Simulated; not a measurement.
# MoS2: a single-point run

Aim: a sound single-point run of MoS2. The structure is shown as the input types it. The cell is built on a prototype (CdI2 type) and needn't be the phase found in nature.

Method: density functional or hybrid calculation with the settings of its input, plane waves (as first typed).

7 further runs of the same task are left out: 1 for a known fault of the program, 6 that didn't finish.

**1. The starting structure**

The structure is trigonal, space group P-3m1 (No. 164). Conventional cell: a = 3.220 Å, b = 3.220 Å, c = 5.945 Å, α = 90.00°, β = 90.00°, γ = 120.00°. Mo (site symmetry -3m) is surrounded by 6 S at 2.42 Å. Around S (site symmetry 3m) lie 3 Mo at 2.42 Å.

As a file:

```
CELL_PARAMETERS angstrom
3.22024 0.00000 0.00000
-1.61012 2.78881 0.00000
0.00000 0.00000 5.94503
ATOMIC_POSITIONS crystal
Mo 0.00000 0.00000 0.00000
S 0.33333 0.66667 0.26003
S 0.66667 0.33333 0.73997
```

**2. The run**

The input, input.yaml:

```yaml
crystal:
  lattice:
    - [3.2202374436, 0.0, 0.0]
    - [-1.6101187218, 2.7888074324, 0.0]
    - [0.0, 0.0, 5.9450268531]
  atoms:
    - { symbol: Mo, position: [0.0, 0.0, 0.0] }
    - { symbol: S, position: [0.3333333333, 0.6666666667, 0.2600310815] }
    - { symbol: S, position: [0.6666666667, 0.3333333333, 0.7399689185] }
kpoints:
  mp_grid: { grid: [6, 6, 4] }
hamiltonian:
  xc: pbe
scf:
  occupations: { method: fermi_dirac, width: 0.02 }
  n_extra_bands: 4
  mixing: { beta: 0.005 }
  max_iter: 96
output:
  forces: true
  stress: true
  eigenvalues: true
```

Command:

```bash
$ dft run input.yaml --threads 4 --pin off --max-ram 3686MiB --backend cpu --events-out ev --progress --plain --runs-dir out
```

**Question.** How will this run end, and is anything wrong with its input?

This run ends as converged. That alone doesn't make the input a sound one.

The suspect setting: scf.mixing.beta is 0.005. What could go wrong: mixing too weak. Here it converged all the same; such a setting changes the road, not the converged state.

The test: delete scf.mixing.beta (the default then holds).

Timing: of two timed runs behind this (inputs of 3 atoms), the shorter took 0.59 s of wall time and the longer 0.64 s, on 4 threads (processor not recorded). For example: PBE single point, 0.64 s. The program was a development build.
